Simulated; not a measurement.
An input:

```yaml
crystal:
  lattice:
    - [0.0, 2.6295414049, 2.6295414049]
    - [2.6295414049, 0.0, 2.6295414049]
    - [2.6295414049, 2.6295414049, 0.0]
  atoms:
    - { symbol: Na, position: [0.0, 0.0, 0.0] }
hamiltonian:
  xc: pbesol
  pseudopotentials:
    kind: paw
    paw:
      Na: "pseudopotentials/Na.paw"
basis:
  ecutwfc: 420
  fft_grid_basis: typed
kpoints:
  mp_grid: { grid: [12, 12, 12], shift: [0, 0, 0] }
magnetization:
  spin_polarized: false
scf:
  occupations: { method: fermi_dirac, width: 0.1 }
  lower_state_search: "off"
output:
  stress: true
```

Output

```
Warning: the record states the generating functional pbe (its physics header spells it `PBE`), which answers neither for hamiltonian.xc's functional nor for the pbesol family's — results may be inconsistent (PPs are generated against a specific XC)
Engine: dft, aarch64-unknown-linux-gnu
Pseudopotentials: kind: paw
Pseudopotential: Na, paw, valence charge 9, recommended cutoff 420 eV (normal) 
Functional definition: PBEsol
  exchange = pbesol_x
  correlation = pbesol_c
Crystal: 1 atoms, lattice volume = 36.364 Å³
Basis set: ecut = 420 eV, 725 PW (Γ)
Bands: 9, of which v1, the nominal top of the filled ones, is band 5 counted from 1 (4 counted from 0)
Symmetry: 48 space group operations
Space group: Fm-3m (ITA 225), of the structure as read, at distance tolerance 3.3e-5 Å
k-points: 72 of 1728
Non-local potential: Na, projectors of the file, l = 0: 3, l = 1: 2, l = 2: 1
PAW form: soft (Blöchl's): semilocal exchange-correlation on the pseudo side does not see the compensation charge
PAW frozen core: Na, regenerated for the run's functional, and the local potential with it (the file was generated under x = pbe(κ = 0.804, μ = 0.2195149727645171), c = pbe(β = 0.06672455060314922))
PAW one-centre angular grid: Na, 110 points (default); XC on 64 Gauss nodes
Initial density: superposition of atomic densities (neutral atoms: chi_scale 0, normalization atom), corrected by the library's trained network
Initial wavefunctions: pseudopotential atomic-orbital guess
Functional: x = pbesol(κ = 0.804, μ = 0.12345679012345678), c = pbesol(β = 0.046)
SCF iter   1: F=—  HF=-1475.879176 eV  |F-HF|=—  |Δ(HF+E_count)|=         —  Δρ=1.68e-3  dr2=4.61e-4  ethr=1.77e-3  ⟨swp⟩=5.0  Hψ=4131  notcnv=0
SCF iter   2: F=—  HF=-1475.878649 eV  |F-HF|=—  |Δ(HF+E_count)|=   5.28e-4  Δρ=5.58e-4  dr2=7.24e-5  ethr=5.12e-6  ⟨swp⟩=2.3  Hψ=1536  notcnv=0
SCF iter   3: F=—  HF=-1475.878634 eV  |F-HF|=—  |Δ(HF+E_count)|=   1.46e-5  Δρ=1.10e-4  dr2=3.50e-6  ethr=8.04e-7  ⟨swp⟩=2.1  Hψ=934  notcnv=0
SCF iter   4: F=—  HF=-1475.878635 eV  |F-HF|=—  |Δ(HF+E_count)|=   1.11e-6  Δρ=6.68e-5  dr2=5.42e-7  ethr=3.89e-8  ⟨swp⟩=2.0  Hψ=935  notcnv=0
iter 5 did not close the SCF: its close was put off for the readings that it lacked (scf_convergence_deferred on its scf_iter line)
SCF iter   5: F=-1475.878635 eV  HF=-1475.878635 eV  |F-HF|=7.38e-8  |Δ(HF+E_count)|=   4.99e-7  Δρ=1.88e-5  dr2=4.25e-8  ethr=6.03e-9  ⟨swp⟩=2.0  Hψ=935  notcnv=0
SCF iter   6: F=-1475.878635 eV  HF=-1475.878635 eV  |F-HF|=1.06e-9  |Δ(HF+E_count)|=   4.23e-8  Δρ=2.23e-6  dr2=6.07e-10  ethr=4.72e-10  ⟨swp⟩=2.3  Hψ=2221  notcnv=0
SCF 1 converged in 6 iterations: F = -1475.878635 eV  dr2 = 6.07e-10
SCF converged after 6 iterations
Free energy (F): -1475.878635 eV
Harris-Foulkes:  -1475.878635 eV  (|F-HF|=1.06e-9)
Internal energy: -1475.863972 eV  (E = F + TS)
E sigma→0 (E₀):  -1475.871303 eV
Entropy (-TS):   -0.014662 eV (-14.662 meV/atom)
Fermi energy:    1.774730 eV
--- Per-component energies (eV) ---
  E_band       = -239.241748
  E_kinetic    = 120.207051
  E_local      = -1437.348843  (includes V_loc(G=0)·N_el)
  E_nonlocal   = 115.871612
  E_hartree    = 524.887762
  E_xc         = -37.664213
  E_vxc        = -48.683153  (∫ρ·V_xc dr)
  E_paw        = -253.451475  (= ΣΔE_a)
  E_vpaw       = -39.064708  (= ΣTr[D̂ρ^β])
  E_aug_tail   = -0.000018  (compensation charges beyond the density's cutoff)
  E_ewald      = -508.420542
  E_core_change = 0.054694  (= ΣΔE_core)
  E_smearing   = -0.014662  (= −TS)
  E_closure    = -0.000000  (closes the sum)
  Σ components = -1475.878635   (vs F -1475.878635, Δ=0.00e0)
--- Stress (GPa, compression-positive) ---
        0.008598      -0.000000      -0.000000
       -0.000000       0.008598       0.000000
       -0.000000       0.000000       0.008598
  P = ⅓ Tr σ = 0.0086 GPa (0.086 kbar)
```

Timing: the PBEsol equation of state behind this took 0.6 s (wall time) on 2 threads of Arm Neoverse V2. The host was shared, and the program was a development build.
